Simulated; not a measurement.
**Calculated ¹⁹⁷Au nuclear quadrupole resonance for Au at a changed volume**

Cell: a structure deposited in the COD, relaxed with PBE at fixed cell and then changed (volume scaled by 0.98, ions relaxed).

```
CELL_PARAMETERS angstrom
2.88054 0.00000 0.00000
-1.44027 2.49462 0.00000
0.00000 0.00000 4.84725
ATOMIC_POSITIONS crystal
Au 0.33333 0.66667 0.75000
Au 0.66667 0.33333 0.25000
```

Atoms are numbered from 1 in the order listed; like atoms form one site, named after its first atom.

Level of theory: DFT, PBE, plane waves and PAW, scalar-relativistic, 420 eV cutoff, Γ-centred 18×18×10 k-points, Fermi–Dirac smearing 0.05 eV.

¹⁹⁷Au: I = 3/2, Q = 547.0 mb (year-2017 value). Static lattice, zero field.

**Question.** Predict the zero-field ¹⁹⁷Au lines of each site.

**Answer.** For I = 3/2 there is one line, ν = (|C_Q|/2)(1 + η²/3)^½.

```
site  atoms  V_zz (10²¹ V/m²)  C_Q (MHz)     η  line frequencies (MHz)
  Au   1, 2              1.34       17.7  0.00                    8.83
```

An axis of threefold or higher order runs through Au, so V_zz lies along it and η is zero.

With no gap above 0.1 eV, as in a metal, the gradients can converge slowly in k. Spin–orbit coupling is left out, which by the program's warning shifts gradients at and beside heavy atoms such as Au by some per cent, and by up to a factor of two. At this changed cell the PBE pressure is 5 GPa.

The run behind this (2 atoms in its input) took 12 s (wall time) on one thread of Arm Neoverse V1, with a peak memory of 0.47 GiB. The command was `dft run input.yaml --threads 1 --pin off --max-ram 3072MiB --backend cpu --events-out ev --progress --plain --runs-dir out`. The host was shared with other jobs. The program was a development build.
